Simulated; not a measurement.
Computed with DFT PBE, scalar-relativistic, plane waves, PAW. Cutoff 420 eV, Γ-centred meshes of about 0.25 Å⁻¹ or finer for metals and 0.3 Å⁻¹ for insulators (2π included), Gaussian smearing. No spin polarisation.

Relaxed structures of Be2ZnSe, with energies over the first row. Coordination counts Be or Zn atoms around Se (for each partner element, those within 1.25 times its shortest distance or 1.15 times the sum of covalent radii, where it is the nearest in units of that sum or under 1.3; a plus sign parts groups by distance over the sum of covalent radii; a slash parts the counts of unlike sites).

```tsv
#	form	sites	V (Å³/atom)	coordination	ΔE (meV/atom)
1	P3	Be 1c, 1a, 3d, 1b; Zn 1a, 1c, 1b; Se 1b, 1c, 1a	15.9	Se 4	0
2	Pmm2	Be 1c, 1b, 1b, 1c; Zn 1a, 1d; Se 1a, 1d	15.0	Se 4/6	136
```

A further structure, relaxed alike:

Space group Cmcm (No. 63). a = 3.742 Å, b = 10.793 Å, c = 5.656 Å, α = 90.00°, β = 90.00°, γ = 90.00°
```
atom  site  symmetry       x       y       z
  Be    8f       m.. 0.5000  0.6018  0.9483
  Zn    4c       m2m  0.5000  0.9905  0.7500
  Se    4c       m2m  0.0000  0.7742  0.7500
```

Problem. Where does it fall in the ranking, and at what energy?

Solution. It is the highest, 279 meV/atom above row 1, with space group Cmcm (No. 63) and 14.3 Å³/atom. Counting Be or Zn atoms around Se, this cell has Se 2+3 and row 1 has Se 4. Be has 1 Se at 2.17 Å, 2 Be at 2.24–2.27 Å, 2 Zn at 2.49 Å and 2 Zn at 2.72 Å; Zn has 4 Be at 2.49 Å, 4 Be at 2.72 Å, 2 Zn at 2.84 Å and 3 Se at 2.99–3.06 Å; around Se lie 2 Be at 2.17 Å, 4 Be at 2.87 Å and 3 Zn at 2.99–3.06 Å.

With atoms moved at random, row 1 came back. Row 2 and the further cell had no clear such test and can be saddle points.

Cost: 3 of the runs behind this (PBE cell relaxation; inputs of 8 to 12 atoms) took 1.8 to 7.2 min of wall time each, on one thread of Intel Xeon 6975P-C (Granite Rapids). Launch command: `dft run input.yaml --threads 1 --pin off --max-ram 2560MiB --backend cpu --events-out ev --progress --plain --runs-dir out`. The hosts were shared, and the program was a development build.
